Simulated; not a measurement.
# SmMg3: phonons across the zone

Theory: DFT PBE, scalar-relativistic, plane waves, PAW, and for the lanthanide a 4f-in-core norm-conserving potential. Cutoff 690 eV, 8×8×8 k-points (Γ-centred), Gaussian smearing of 0.10 eV. No spin polarisation. Phonons by linear response, acoustic sum rule imposed.

Equilibrium structure at this level:
```
CELL_PARAMETERS angstrom
0.00000 3.68063 3.68063
3.68063 0.00000 3.68063
3.68063 3.68063 0.00000
ATOMIC_POSITIONS crystal
Sm 0.00000 0.00000 0.00000
Mg 0.25000 0.25000 0.25000
Mg 0.75000 0.75000 0.75000
Mg 0.50000 0.50000 0.50000
```

The cell has the BiF3 (D0_3) type, in a space group that the part of the Crystallography Open Database at hand lists for this formula; it was reached from a generator's guess. In a metal, frequencies and elastic constants depend on the k mesh and the smearing, soft modes and shear constants most. Some empty bands missed the eigensolver's threshold. The q mesh is coarse, so values between its points are rough.

Force constants from linear response on a 2×2×2 q mesh.

Path: Γ–X–U | K–Γ–L–W–X. Only the points of the 2×2×2 mesh were computed; the rest is interpolation, which is rough on so few points. On the mesh no mode is imaginary. Distance along the path (Å⁻¹), then the branches (cm⁻¹, negative for imaginary):
```
0.000  0 0 0 160 160 160 191 191 191 233 233 233
0.213  32 32 34 149 149 160 195 201 201 229 230 230
0.427  52 52 61 137 137 162 202 210 210 219 224 224
0.640  52 52 77 142 142 170 204 204 204 208 226 226
0.854  48 48 81 148 148 182 190 197 197 210 227 227
0.929  48 50 81 147 148 180 191 197 199 210 227 227
1.004  48 52 79 146 148 176 194 197 204 210 225 227
1.080  46 55 76 144 148 172 198 199 207 211 222 228
1.155  45 56 72 145 149 168 198 203 207 215 218 228
1.268  42 57 67 150 151 160 198 204 207 214 220 228
1.495  32 59 60 146 153 158 197 198 211 218 225 230
1.721  20 46 58 143 148 157 194 205 209 221 227 232
1.948  7 17 24 156 156 160 192 195 195 231 232 233
2.153  9 9 21 157 159 159 192 192 195 232 233 233
2.338  28 28 53 148 151 151 199 199 206 224 231 231
2.523  44 44 61 142 142 159 202 207 207 221 227 227
2.707  55 55 62 134 134 166 203 213 213 216 223 223
2.875  56 56 62 134 135 166 207 212 213 213 223 223
3.026  51 55 63 139 145 162 206 208 208 211 225 225
3.177  49 58 64 141 156 159 202 205 209 212 224 224
3.328  50 64 65 136 159 159 203 205 208 216 219 221
3.457  51 62 68 136 157 162 203 207 207 216 220 220
3.563  50 56 74 139 153 169 200 201 208 210 223 224
3.670  49 51 78 144 150 176 195 198 204 210 226 226
3.777  49 49 81 148 148 181 190 197 198 210 227 227
```

The lanthanide is trivalent by construction, without f bands, f moments or other valences.

Timing: a run of the PBE phonon calculation behind this took 80 s of wall time on 3 threads of AMD EPYC 9R45 (Zen 5), with a peak memory of 1.9 GiB. The command was `dft run input.yaml --threads 3 --pin off --max-ram 8448MiB --backend cpu --events-out ev --progress --plain --runs-dir out`. The host was shared, so the time is rough. The program was a development build.
